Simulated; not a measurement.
All numbers below come from DFT PBE, scalar-relativistic, plane waves, PAW. All cells share a 420 eV cutoff and Γ-centred k meshes spaced at most about 0.3 Å⁻¹ (about 0.25 or finer for metals, 2π included). Spin is collinear.

All energies are static (0 K, no zero-point motion).

Compare these two cells of ZrVTe3, each relaxed at this level.

A. (parallel moments up to 1.8 μB, small opposite ones on other atoms)

Space group Pm-3m (No. 221). a = 5.213 Å, b = 5.213 Å, c = 5.213 Å, α = 90.00°, β = 90.00°, γ = 90.00°
```tsv
atom	site	symmetry	x	y	z
Zr	1b	m-3m	0.5000	0.5000	0.5000
V	1a	m-3m	0.0000	0.0000	0.0000
Te	3d	4/mm.m	0.0000	0.0000	0.5000
```

B. (parallel moments up to 3.6 μB, with smaller opposite ones on Te)

Space group Pm-3m (No. 221). a = 5.574 Å, b = 5.574 Å, c = 5.574 Å, α = 90.00°, β = 90.00°, γ = 90.00°
| atom | site | symmetry | x | y | z |
| --- | --- | --- | --- | --- | --- |
| Zr | 1b | m-3m | 0.5000 | 0.5000 | 0.5000 |
| V | 1a | m-3m | 0.0000 | 0.0000 | 0.0000 |
| Te | 3c | 4/mm.m | 0.0000 | 0.5000 | 0.5000 |

Question: Which placement of the atoms is lower in energy, and by how much?

Answer: A is lower, by 48 meV/atom. The two share one framework of sites and differ in which element sits where. A has the cubic perovskite type, space group Pm-3m (No. 221), 28.3 Å³/atom and no gap on its mesh; B has the cubic perovskite type, space group Pm-3m (No. 221), 34.6 Å³/atom and no gap. Counting Te atoms around V and Zr (those within 1.25 times the shortest such distance or 1.15 times the sum of covalent radii; the shortest distance is added where it is long for a bond), A has Zr 12, V 6 and B has Zr 6, V 12 from 3.9 Å. The denser one is the lower, and pressure would at first widen the difference. Even the lower one lies +0.30 eV/atom against the reference forms of the elements (uncorrected), so neither is stable at this level. In A, Zr is surrounded by 12 Te at 3.69 Å; around V lie 6 Te at 2.61 Å; around Te lie 2 V at 2.61 Å, 4 Zr at 3.69 Å and 8 Te at 3.69 Å. In B, Zr is surrounded by 6 Te at 2.79 Å; V has 12 Te at 3.94 Å; Te has 2 Zr at 2.79 Å, 4 V at 3.94 Å and 8 Te at 3.94 Å. Both come from invented guesses. The lowest form computed isn't among them: it has space group P4mm (No. 99), 31.8 Å³/atom and lies 0.39 eV/atom below the best shown.

Spin–orbit coupling, which can matter for Te, is left out. The magnetic state reached may not be the lowest.
